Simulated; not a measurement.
An input:

```yaml
crystal:
  lattice:
    - [0.0, 3.2683427545, 3.2683427545]
    - [3.2683427545, 0.0, 3.2683427545]
    - [3.2683427545, 3.2683427545, 0.0]
  atoms:
    - { symbol: Hf, position: [0.125, 0.125, 0.125] }
    - { symbol: Hf, position: [0.875, 0.875, 0.875] }
hamiltonian:
  xc: revpbe
  pseudopotentials:
    kind: paw
    paw:
      Hf: "pseudopotentials/Hf.paw"
basis:
  ecutwfc: 420
  fft_grid_basis: typed
kpoints:
  mp_grid: { grid: [9, 9, 9], shift: [0, 0, 0] }
magnetization:
  spin_polarized: false
scf:
  occupations: { method: fermi_dirac, width: 0.1 }
  lower_state_search: "off"
output:
  stress: true
```

Terminal output

```
Engine: dft, aarch64-unknown-linux-gnu
Pseudopotentials: kind: paw
Pseudopotential: Hf, paw, valence charge 26, recommended cutoff 420 eV (normal) 
Functional definition: revPBE
  parameter kappa = 1.245
  parameter beta = 0.06672455060314922
  exchange = pbe_x(kappa = kappa, mu = beta*pi^2/3)
  correlation = pbe_c(beta = beta)
Crystal: 2 atoms, lattice volume = 69.825 Å³
Basis set: ecut = 420 eV, 1363 PW (Γ)
Bands: 32, of which v1, the nominal top of the filled ones, is band 26 counted from 1 (25 counted from 0)
Symmetry: 48 space group operations
Space group: Fd-3m (ITA 227), of the structure as read, at distance tolerance 4.1e-5 Å
k-points: 35 of 729
Non-local potential: Hf, projectors of the file, l = 0: 3, l = 1: 2, l = 2: 2, l = 3: 3
PAW form: soft (Blöchl's): semilocal exchange-correlation on the pseudo side does not see the compensation charge
PAW frozen core: Hf, regenerated for the run's functional, and the local potential with it (the file was generated under x = pbe(κ = 0.804, μ = 0.2195149727645171), c = pbe(β = 0.06672455060314922))
PAW one-centre angular grid: Hf, 590 points (default); XC on 64 Gauss nodes
Initial density: superposition of atomic densities (neutral atoms: chi_scale 0, normalization atom), corrected by the library's trained network
Initial wavefunctions: pseudopotential atomic-orbital guess
Functional: x = revpbe(κ = 1.245, μ = 0.2195149727645171), c = pbe(β = 0.06672455060314922)
SCF iter   1: F=—  HF=-31455.143411 eV  |F-HF|=—  |Δ(HF+E_count)|=         —  Δρ=4.78e-3  dr2=2.38e-2  ethr=1.77e-3  ⟨swp⟩=3.9  Hψ=3595  notcnv=0
SCF iter   2: F=—  HF=-31455.137554 eV  |F-HF|=—  |Δ(HF+E_count)|=   5.86e-3  Δρ=1.52e-3  dr2=1.75e-3  ethr=4.58e-5  ⟨swp⟩=2.0  Hψ=1544  notcnv=0
SCF iter   3: F=—  HF=-31455.138344 eV  |F-HF|=—  |Δ(HF+E_count)|=   7.90e-4  Δρ=5.82e-4  dr2=1.98e-4  ethr=3.36e-6  ⟨swp⟩=3.0  Hψ=2004  notcnv=0
SCF iter   4: F=—  HF=-31455.138526 eV  |F-HF|=—  |Δ(HF+E_count)|=   1.82e-4  Δρ=3.79e-4  dr2=7.01e-5  ethr=3.81e-7  ⟨swp⟩=2.1  Hψ=2123  notcnv=0
SCF iter   5: F=—  HF=-31455.138404 eV  |F-HF|=—  |Δ(HF+E_count)|=   1.22e-4  Δρ=9.75e-5  dr2=3.16e-6  ethr=1.35e-7  ⟨swp⟩=2.1  Hψ=2043  notcnv=0
SCF iter   6: F=—  HF=-31455.138407 eV  |F-HF|=—  |Δ(HF+E_count)|=   2.89e-6  Δρ=2.42e-5  dr2=1.79e-7  ethr=6.08e-9  ⟨swp⟩=2.1  Hψ=2112  notcnv=0
SCF iter   7: F=-31455.138407 eV  HF=-31455.138407 eV  |F-HF|=3.88e-9  |Δ(HF+E_count)|=   2.76e-7  Δρ=4.44e-6  dr2=5.31e-9  ethr=1.92e-10  ⟨swp⟩=4.2  Hψ=4132  notcnv=0
SCF 1 converged in 7 iterations: F = -31455.138407 eV  dr2 = 5.31e-9
SCF converged after 7 iterations
Free energy (F): -31455.138407 eV
Harris-Foulkes:  -31455.138407 eV  (|F-HF|=3.88e-9)
Internal energy: -31454.969913 eV  (E = F + TS)
E sigma→0 (E₀):  -31455.054160 eV
Entropy (-TS):   -0.168494 eV (-84.247 meV/atom)
Fermi energy:    11.246809 eV
--- Per-component energies (eV) ---
  E_band       = -378.159046
  E_kinetic    = 851.403382
  E_local      = -13590.743546  (includes V_loc(G=0)·N_el)
  E_nonlocal   = -2490.380892
  E_hartree    = 6270.016773
  E_xc         = -598.966604
  E_vxc        = -529.296135  (∫ρ·V_xc dr)
  E_paw        = -13874.238958  (= ΣΔE_a)
  E_vpaw       = 2840.825529  (= ΣTr[D̂ρ^β])
  E_aug_tail   = -0.000002  (compensation charges beyond the density's cutoff)
  E_ewald      = -8021.795729
  E_core_change = -0.264337  (= ΣΔE_core)
  E_smearing   = -0.168494  (= −TS)
  E_closure    = -0.000000  (closes the sum)
  Σ components = -31455.138407   (vs F -31455.138407, Δ=0.00e0)
--- Stress (GPa, compression-positive) ---
        1.227463       0.000000       0.000000
       -0.000000       1.227463       0.000000
        0.000000       0.000000       1.227463
  P = ⅓ Tr σ = 1.2275 GPa (12.275 kbar)
```

Run time: the revPBE equation of state behind this (2 atoms in its input) needed 1.8 s on 2 threads of Arm Neoverse V2. The host was shared with other jobs. The program was a development build.
